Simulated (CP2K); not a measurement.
# PtS (F-43m) in CP2K: single point with PBE

Aim: the single point of PtS with PBE.

Everything below comes from runs of CP2K 2026.2. Logs are shortened: lines on timing, memory, paths and dates and some standing lists are left out, and cuts for length are marked.

### Step 1. The structure

It takes space group F-43m (No. 216, cubic). The conventional cell has a = 5.791 Å, b = 5.791 Å, c = 5.791 Å, α = 90.00°, β = 90.00°, γ = 90.00°. Pt (site symmetry -43m) has 4 S at 2.51 Å as nearest neighbours. S (site symmetry -43m) has 4 Pt at 2.51 Å as nearest neighbours.

The cell comes from a database or a generator and needn't be the stable form of this composition.

### Step 2. Single point, PBE

File pts_scf.inp:

```
&GLOBAL
  PROJECT pts_scf
  RUN_TYPE ENERGY_FORCE
  PRINT_LEVEL LOW
&END GLOBAL
&FORCE_EVAL
  METHOD QS
  STRESS_TENSOR ANALYTICAL
  &DFT
    BASIS_SET_FILE_NAME BASIS_MOLOPT
    POTENTIAL_FILE_NAME GTH_POTENTIALS
    &MGRID
      CUTOFF 450
      REL_CUTOFF 60
      NGRIDS 5
    &END MGRID
    &QS
      METHOD GPW
      EPS_DEFAULT 1.0E-9
    &END QS
    &KPOINTS
      SCHEME MONKHORST-PACK 6 6 6
      GAMMA_CENTERED T
      SYMMETRY T
      SYMMETRY_BACKEND SPGLIB
    &END KPOINTS
    &SCF
      SCF_GUESS ATOMIC
      EPS_SCF 1.0E-6
      MAX_SCF 100
      ADDED_MOS 13
      CHOLESKY OFF
      EPS_EIGVAL 1.0E-7
      &DIAGONALIZATION ON
        ALGORITHM STANDARD
      &END DIAGONALIZATION
      &MIXING ON
        METHOD BROYDEN_MIXING
        ALPHA 0.4
        BETA 1.5
        NBUFFER 8
      &END MIXING
      &SMEAR ON
        METHOD FERMI_DIRAC
        ELECTRONIC_TEMPERATURE 300.56
      &END SMEAR
    &END SCF
    &XC
      &XC_FUNCTIONAL PBE
      &END XC_FUNCTIONAL
    &END XC
    &PRINT
      &KPOINTS ON
      &END KPOINTS
      &MULLIKEN ON
      &END MULLIKEN
      &MO ON
        ENERGIES T
        OCCUPATION_NUMBERS T
        &EACH
          QS_SCF 0
        &END EACH
        ADD_LAST NUMERIC
      &END MO
    &END PRINT
  &END DFT
  &SUBSYS
    &CELL
      A 4.0947257289 0.0000000000 0.0000000000
      B 2.0473628644 3.5461365028 0.0000000000
      C 2.0473628644 1.1820455009 3.3433295575
      PERIODIC XYZ
    &END CELL
    &COORD
      SCALED
      Pt  0.0000000000 0.0000000000 0.0000000000
      S   0.2500000000 0.2500000000 0.2500000000
    &END COORD
    &KIND Pt
      BASIS_SET DZVP-MOLOPT-SR-GTH-q18
      POTENTIAL GTH-PBE-q18
    &END KIND
    &KIND S
      BASIS_SET DZVP-MOLOPT-SR-GTH-q6
      POTENTIAL GTH-PBE-q6
    &END KIND
    &PRINT
      &ATOMIC_COORDINATES ON
      &END ATOMIC_COORDINATES
      &CELL ON
      &END CELL
      &SYMMETRY ON
      &END SYMMETRY
    &END PRINT
  &END SUBSYS
  &PRINT
    &FORCES ON
    &END FORCES
    &STRESS_TENSOR ON
    &END STRESS_TENSOR
  &END PRINT
&END FORCE_EVAL
```

Potentials or basis: GTH_POTENTIALS Pt GTH-PBE-q18, S GTH-PBE-q6; DZVP-MOLOPT-SR-GTH basis.

Launch:

```console
$ OMP_NUM_THREADS=4 cp2k.psmp -i pts_scf.inp -o pts_scf.out
```

pts_scf.out:

```text

 CP2K| version string:                                       CP2K version 2026.2
 CP2K| Input file name                                               pts_scf.inp

 GLOBAL| Force Environment number                                              1
 GLOBAL| Basis set file name                                        BASIS_MOLOPT
 GLOBAL| Potential file name                                      GTH_POTENTIALS
 GLOBAL| MM Potential file name                                     MM_POTENTIAL
 GLOBAL| Coordinate file name                                      __STD_INPUT__
 GLOBAL| Method name                                                        CP2K
 GLOBAL| Project name                                                    pts_scf
 GLOBAL| Run type                                                   ENERGY_FORCE
 GLOBAL| FFT library                                                       FFTW3
 GLOBAL| Diagonalization library                                       ScaLAPACK
 GLOBAL| Cholesky decomposition library                                ScaLAPACK
 GLOBAL| DGEMM library                                                      BLAS
 GLOBAL| Direct generalized diagonalization requested                          F
 GLOBAL| Matrix multiplication library                                 ScaLAPACK
 GLOBAL| Global print level                                                  LOW
 GLOBAL| Total number of message passing processes                             1
 GLOBAL| Number of threads for this process                                    4
 GLOBAL| CPU model name                          AMD EPYC 9R45 96-Core Processor

 CELL| Volume [angstrom^3]:                                            48.546671
 CELL| Vector a [angstrom]:       4.095     0.000     0.000   |a| =     4.094726
 CELL| Vector b [angstrom]:       2.047     3.546     0.000   |b| =     4.094726
 CELL| Vector c [angstrom]:       2.047     1.182     3.343   |c| =     4.094726
 CELL| Angle (b,c), alpha [degree]:                                    60.000000
 CELL| Angle (a,c), beta  [degree]:                                    60.000000
 CELL| Angle (a,b), gamma [degree]:                                    60.000000
 CELL| Numerically orthorhombic:                                              NO
 CELL| Periodicity                                                           XYZ

 CELL_REF| Volume [angstrom^3]:                                        48.546671
 CELL_REF| Vector a [angstrom     4.095     0.000     0.000   |a| =     4.094726
 CELL_REF| Vector b [angstrom     2.047     3.546     0.000   |b| =     4.094726
 CELL_REF| Vector c [angstrom     2.047     1.182     3.343   |c| =     4.094726
 CELL_REF| Angle (b,c), alpha [degree]:                                60.000000
 CELL_REF| Angle (a,c), beta  [degree]:                                60.000000
 CELL_REF| Angle (a,b), gamma [degree]:                                60.000000
 CELL_REF| Numerically orthorhombic:                                          NO
 CELL_REF| Periodicity                                                       XYZ
[... 9 lines left out ...]
 TOTAL NUMBERS AND MAXIMUM NUMBERS

  Total number of            - Atomic kinds:                                   2
                             - Atoms:                                          2
                             - Shell sets:                                     2
                             - Shells:                                        13
                             - Primitive Cartesian functions:                 10
                             - Cartesian basis functions:                     45
                             - Spherical basis functions:                     39

  Maximum angular momentum of- Orbital basis functions:                        3
                             - Local part of the GTH pseudopotential:          2
                             - Non-local part of the GTH pseudopotential:      5

 MODULE QUICKSTEP: ATOMIC COORDINATES IN ANGSTROM

   Atom Kind Element         X             Y             Z       Z(eff)     Mass
      1    1 Pt   78      0.000000      0.000000      0.000000  18.0000 195.0840
      2    2 S    16      2.047363      1.182046      0.835832   6.0000  32.0650

 Crystal Symmetry Information
       International Symbol:                                               F-43m
       Point Group Symbol:                                                  -43m
       Schoenflies Symbol:                                                  Td^2
       Number of Symmetry Operations:                                         24

 SCF PARAMETERS         Density guess:                                    ATOMIC
                        --------------------------------------------------------
                        max_scf:                                             100
[... 7 lines left out ...]
                        --------------------------------------------------------
                        level_shift [a.u.]:                             0.000000
                        added MOs                                        13    0
                        --------------------------------------------------------
                        Mixing method:                            BROYDEN_MIXING
                                                charge density mixing in g-space
                        --------------------------------------------------------
                        Smear method:                                FERMI_DIRAC
                        Electronic temperature [K]:                        300.6
                        Electronic temperature [a.u.]:                  9.52E-04
                        Accuracy threshold:                             1.00E-10
                        --------------------------------------------------------
                        No outer SCF

 *******************************************************************************
                                    Kpoints
 *******************************************************************************
 BRILLOUIN| K-point scheme                                        Monkhorst-Pack
 BRILLOUIN| K-Point grid                                             6    6    6
 BRILLOUIN| Gamma-centered k-point mesh                                     ON
 BRILLOUIN| K-point symmetry accuracy                               0.100000E-05
 BRILLOUIN| K-Point point group symmetrization                                ON
 BRILLOUIN| Symmetry backend                                             SPGLIB
 BRILLOUIN| Symmetry reduction method                                    SPGLIB
 BRILLOUIN| Wavefunction type                                            COMPLEX
 BRILLOUIN| List of Kpoints [2 Pi/Bohr]                                       16
 BRILLOUIN| Number           Weight            X              Y              Z
 BRILLOUIN|     1           0.03704       -0.33333       -0.33333       -0.33333
 BRILLOUIN|     2           0.11111       -0.33333       -0.33333       -0.16667
 BRILLOUIN|     3           0.02778       -0.33333       -0.33333        0.00000
 BRILLOUIN|     4           0.11111       -0.33333       -0.33333        0.16667
 BRILLOUIN|     5           0.05556       -0.33333       -0.33333        0.33333
 BRILLOUIN|     6           0.11111       -0.33333       -0.33333        0.50000
[... 8 lines left out ...]
 BRILLOUIN|    15           0.01852        0.00000        0.00000        0.50000
 BRILLOUIN|    16           0.01389        0.00000        0.50000        0.50000
 *******************************************************************************

 Extrapolation method: initial_guess

 Number of electrons:                                                         24
 Number of occupied orbitals:                                                 12
 Number of molecular orbitals:                                                25

 Number of orbital functions:                                                 39
 Number of independent orbital functions:                                     39

 SCF WAVEFUNCTION OPTIMIZATION

  Step     Update method      Time    Convergence         Total energy    Change
  ------------------------------------------------------------------------------
     1 NoMix/Diag. 0.40E+00    0.2     0.40446554      -130.4748106168 -1.30E+02
     2 Broy./Diag. 0.40E+00    0.2     0.04072834      -131.4730966179 -9.98E-01
     3 Broy./Diag. 0.40E+00    0.2     0.02396537      -130.8340241622  6.39E-01
     4 Broy./Diag. 0.40E+00    0.2     0.00836621      -130.4424945738  3.92E-01
     5 Broy./Diag. 0.40E+00    0.2     0.00086064      -130.3943386564  4.82E-02
     6 Broy./Diag. 0.40E+00    0.2     0.00064137      -130.3847300231  9.61E-03
     7 Broy./Diag. 0.40E+00    0.2     0.00022400      -130.3818807326  2.85E-03
     8 Broy./Diag. 0.40E+00    0.2     0.00011045      -130.3815807501  3.00E-04
     9 Broy./Diag. 0.40E+00    0.2     0.00003363      -130.3809959441  5.85E-04
    10 Broy./Diag. 0.40E+00    0.2     0.00000320      -130.3808126738  1.83E-04
    11 Broy./Diag. 0.40E+00    0.2     0.00000407      -130.3807685978  4.41E-05
    12 Broy./Diag. 0.40E+00    0.2     0.00000017      -130.3807758422 -7.24E-06

  *** SCF run converged in    12 steps ***

  Electronic density on regular grids:        -23.9999999958        0.0000000042
  Core density on regular grids:               23.9999999837       -0.0000000163
  Total charge density on r-space grids:       -0.0000000121
  Total charge density g-space grids:          -0.0000000121

  Overlap energy of the core charge distribution:               0.00000000003620
  Self energy of the core charge distribution:               -206.97697865009118
  Core Hamiltonian energy:                                     45.83437712393248
  Hartree energy:                                              44.61967529868670
  Exchange-correlation energy:                                -13.85771235219768
  Electronic entropic energy:                                  -0.00013726244705
  Fermi energy:                                                 0.20401418356502

  Total energy:                                              -130.38077584216305
  Total energy (extrapolated to T->0):                       -130.38070721093953

 MO| EIGENVALUES AND OCCUPATION NUMBERS FOR K POINT 1
 MO|
 MO|  Index      Eigenvalue [a.u.]        Eigenvalue [eV]             Occupation
 MO|      1              -3.381883             -92.025713               2.000000
 MO|      2              -1.725334             -46.948714               2.000000
 MO|      3              -1.725254             -46.946552               2.000000
 MO|      4              -1.725254             -46.946552               2.000000
 MO|      5              -0.286321              -7.791193               2.000000
 MO|      6               0.009081               0.247104               2.000000
[... 17 lines left out ...]
 MO|     24               1.024410              27.875626               0.000000
 MO|     25               1.024410              27.875626               0.000000
 MO| Sum:                                                              22.000000
 MO| E(Fermi):            0.204014 a.u.          5.551508 eV
[... 376 lines left out ...]
 MO| EIGENVALUES AND OCCUPATION NUMBERS FOR K POINT 14
 MO|
 MO|  Index      Eigenvalue [a.u.]        Eigenvalue [eV]             Occupation
 MO|      1              -3.381769             -92.022611               2.000000
 MO|      2              -1.725235             -46.946029               2.000000
 MO|      3              -1.725235             -46.946029               2.000000
 MO|      4              -1.725235             -46.946029               2.000000
 MO|      5              -0.299942              -8.161844               2.000000
 MO|      6               0.022483               0.611783               2.000000
[... 17 lines left out ...]
 MO|     24               1.098791              29.899624               0.000000
 MO|     25               1.098791              29.899624               0.000000
 MO| Sum:                                                              20.000000
 MO| E(Fermi):            0.204014 a.u.          5.551508 eV

 [... the levels of further k-points ...]

 !-----------------------------------------------------------------------------!
                     Mulliken Population Analysis

 #  Atom  Element  Kind  Atomic population                           Net charge
       1     Pt       1         18.145921                             -0.145921
       2     S        2          5.854079                              0.145921
 # Total charge                             24.000000                 -0.000000

 !-----------------------------------------------------------------------------!

 ENERGY| Total FORCE_EVAL ( QS ) energy [hartree]           -130.380777120511681

 FORCES| Atomic forces [hartree/bohr]
 FORCES|   Atom     x               y               z               |f|
 FORCES|      1 -1.37712368E-10 -7.64609863E-11 -3.63074386E-11   1.61645318E-10
 FORCES|      2 -3.09634185E-10 -1.81856886E-10 -1.46347503E-10   3.87766485E-10
 FORCES| Sum    -4.47346553E-10 -2.58317872E-10 -1.82654942E-10
 FORCES| Total atomic force                                       5.47914126E-10

 STRESS| Analytical stress tensor [bar]
 STRESS|                        x                   y                   z
 STRESS|      x       -1.40493656818E+05   1.76193151099E-02   1.24244156143E-02
 STRESS|      y        1.76193151099E-02  -1.40493677195E+05   7.18421602148E-03
 STRESS|      z        1.24244156143E-02   7.18421602148E-03  -1.40493682152E+05
 STRESS| 1/3 Trace                                            -1.40493672055E+05
 STRESS| Determinant                                          -2.77313039624E+15

 STRESS| Eigenvectors and eigenvalues of the analytical stress tensor [bar]
 STRESS|                        1                   2                   3
 STRESS| Eigenvalues  -1.40493687361E+05  -1.40493687227E+05  -1.40493641577E+05
 STRESS|      x          -0.467542320181     -0.338436315044      0.816618049947
 STRESS|      y           0.878697327662     -0.077178718801      0.471099195206
 STRESS|      z          -0.096411540801      0.937818908971      0.333467402869
```

Run time: 3.9 s. Hardware: 4 threads of AMD EPYC 9R45 (Zen 5), shared host; peak memory 0.32 GiB.

What came out:

- Free energy: -3547.8414 eV
- Pressure: -14.0 GPa
- Band gap on the k mesh: none (metal or under the smearing width)
- Mulliken charges: Pt -0.15; S +0.15 e

Caveat: Mulliken charges move with the basis; the basis of atomic orbitals isn't converged, which shifts pressures, moduli and gaps. Spin-orbit coupling is left out, which matters for the levels of Pt.
